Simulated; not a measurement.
Computed with an electronic-structure code, DFT PBE, scalar-relativistic, plane waves, PAW. Cutoff 420 eV, Γ-centred meshes of about 0.25 Å⁻¹ or finer for metals and 0.3 Å⁻¹ for insulators (2π included), Gaussian smearing. No spin polarisation.

Relaxed structures of W2O, with energies over the first row. Coordination counts O atoms around W (those within 1.25 times the shortest such distance or 1.15 times the sum of covalent radii; the shortest distance is added where it is long for a bond; a slash parts the counts of unlike sites).

```
#                                form                       sites  V (Å³/atom)                     coordination  ΔE (meV/atom)
1                                P3m1  W 1c, 1a, 1a, 1c; O 1a, 1b         15.1  W 1 from 3.7 Å/3/3+3 from 4.0 Å              0
2  anti-2H molybdenite type, P6_3/mmc                  W 4f; O 2c         12.7                              W 3            242
```

A further structure, relaxed alike:

```
W O
1.0
    -1.59068    1.59068    5.16514
     1.59068   -1.59068    5.16514
     1.59068    1.59068   -5.16514
W O
2 1
Direct
  0.31651 0.31651 0.00000
  0.68349 0.68349 0.00000
  0.50000 0.50000 0.00000
```

**Question.** Where does it fall in the ranking, and at what energy?

**Answer.** It is the highest, 344 meV/atom above row 1, with space group I4/mmm (No. 139) and 17.4 Å³/atom. Counting O atoms around W, this cell has W 1 and row 1 has W 1 from 3.7 Å/3/3+3 from 4.0 Å. W has 1 O at 1.90 Å, 4 W at 2.64 Å and 4 W at 3.18 Å; O is surrounded by 2 W at 1.90 Å.

Weakly bound directions are ill-defined at this level, which has no dispersion term (P3m1), and this can change margins and order among such cells. These runs have no spin–orbit coupling, which can matter for W. A magnetic state wasn't ruled out in cells without spin, among them P6_3/mmc, I4/mmm. Row 1 has imaginary phonons (to 68i cm⁻¹ on its k mesh, which matters in a metal), so it may be a saddle point. Other cells relaxed within their symmetry can be saddle points.

Wall times, where recorded: PBE cell relaxation (3 runs, 3 to 6 atoms), 48 s to 5 min each on one thread; PBE phonon run, 24 min on 3 threads. They ran on Arm Neoverse V1. Launch command of the longest: `dft run input.yaml --threads 3 --pin off --max-ram 7680MiB --backend cpu --events-out ev --progress --plain --runs-dir out`. The times give a sense of scale, and aren't a controlled comparison. The hosts were shared with other jobs. The program was a development build.
